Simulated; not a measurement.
The calculation used an electronic-structure code, DFT PBE, scalar-relativistic, plane waves, PAW. All cells share a 420 eV cutoff and Γ-centred k meshes spaced at most about 0.3 Å⁻¹ (about 0.25 or finer for metals, 2π included). No spin polarisation in the final relaxations.

All energies are static (0 K, no zero-point motion).

Two forms of Be2CdS3 were relaxed alike.

A.

```cif
data_structure
_symmetry_space_group_name_H-M 'P1'
_symmetry_Int_Tables_number 1
_cell_length_a 3.5990
_cell_length_b 3.5992
_cell_length_c 20.2516
_cell_angle_alpha 90.246
_cell_angle_beta 93.101
_cell_angle_gamma 90.003
_cell_volume 261.94
loop_
_atom_site_label
_atom_site_type_symbol
_atom_site_symmetry_multiplicity
_atom_site_Wyckoff_symbol
_atom_site_fract_x
_atom_site_fract_y
_atom_site_fract_z
_atom_site_occupancy
Be1 Be 1 a 0.46829 0.09217 0.24478 1
Be2 Be 1 a 0.31611 0.06645 0.76325 1
Be3 Be 1 a 0.96838 0.59226 0.24475 1
Be4 Be 1 a 0.81602 0.56665 0.76330 1
Cd1 Cd 1 a 0.88735 0.07505 0.99838 1
Cd2 Cd 1 a 0.54230 0.60746 0.48085 1
S1 S 1 a 0.38874 0.57527 0.00258 1
S2 S 1 a 0.04376 0.10749 0.48579 1
S3 S 1 a 0.95064 0.09075 0.18678 1
S4 S 1 a 0.29831 0.56486 0.70515 1
S5 S 1 a 0.48613 0.59377 0.30292 1
S6 S 1 a 0.83398 0.06782 0.82148 1
```

B.

```cif
data_structure
_symmetry_space_group_name_H-M 'P-4m2'
_symmetry_Int_Tables_number 115
_cell_length_a 3.4614
_cell_length_b 3.4614
_cell_length_c 11.4826
_cell_angle_alpha 90.000
_cell_angle_beta 90.000
_cell_angle_gamma 90.000
_cell_volume 137.58
loop_
_atom_site_label
_atom_site_type_symbol
_atom_site_symmetry_multiplicity
_atom_site_Wyckoff_symbol
_atom_site_fract_x
_atom_site_fract_y
_atom_site_fract_z
_atom_site_occupancy
Be1 Be 2 g 0.00000 0.50000 0.56854 1
Cd1 Cd 1 a 0.00000 0.00000 0.00000 1
S1 S 1 b 0.50000 0.50000 0.00000 1
S2 S 2 g 0.00000 0.50000 0.39110 1
```

Question: Which is lower in energy, and by how much?

Answer: A is lower, by 0.38 eV/atom. A has space group P1 (No. 1), 21.8 Å³/atom and no gap on its mesh; B has space group P-4m2 (No. 115), 22.9 Å³/atom and no gap. Counting S atoms around Be and Cd (those within 1.25 times the shortest such distance or 1.15 times the sum of covalent radii; a plus sign parts nearer from farther groups), A has Be 4, Cd 4 and B has Be 1+4, Cd 4. In A, Be on its first site has 4 S at 2.15 Å and 4 Be at 2.54–2.55 Å; Cd on its first site has 4 S at 2.55 Å; around S on its first site lie 4 Cd at 2.55 Å; 9 more sites not described. In B, Be has 1 S at 2.04 Å and 4 S at 2.49 Å; around Cd lie 4 S at 2.45 Å; S on a site of symmetry -4m2 has 4 Cd at 2.45 Å; 1 more site not described. Both come from invented guesses. A third cell relaxed alike, in Cmc2_1, lies 150 meV/atom below the lower of the two.

No dispersion correction is applied, so the spacing and binding between layers, chains or molecules are poorly described (P1, P-4m2), and this can change margins and order among such cells. The zero gap of P1 may come from the functional, which often closes small gaps. Cells relaxed within their symmetry can be saddle points. The P1 cell of Be2CdS3 came from shaking the P-4m2 one.

Time and hardware: 3 of the runs behind this (PBE cell relaxation; inputs of 6 to 12 atoms) needed 97 s to 10 min of wall time each, on one thread of Intel Xeon Platinum 8488C (Sapphire Rapids). Launch command: `dft run input.yaml --threads 1 --pin off --max-ram 2560MiB --backend cpu --events-out ev --progress --plain --runs-dir out`. The hosts were shared, so the times are rough. The program was a development build.
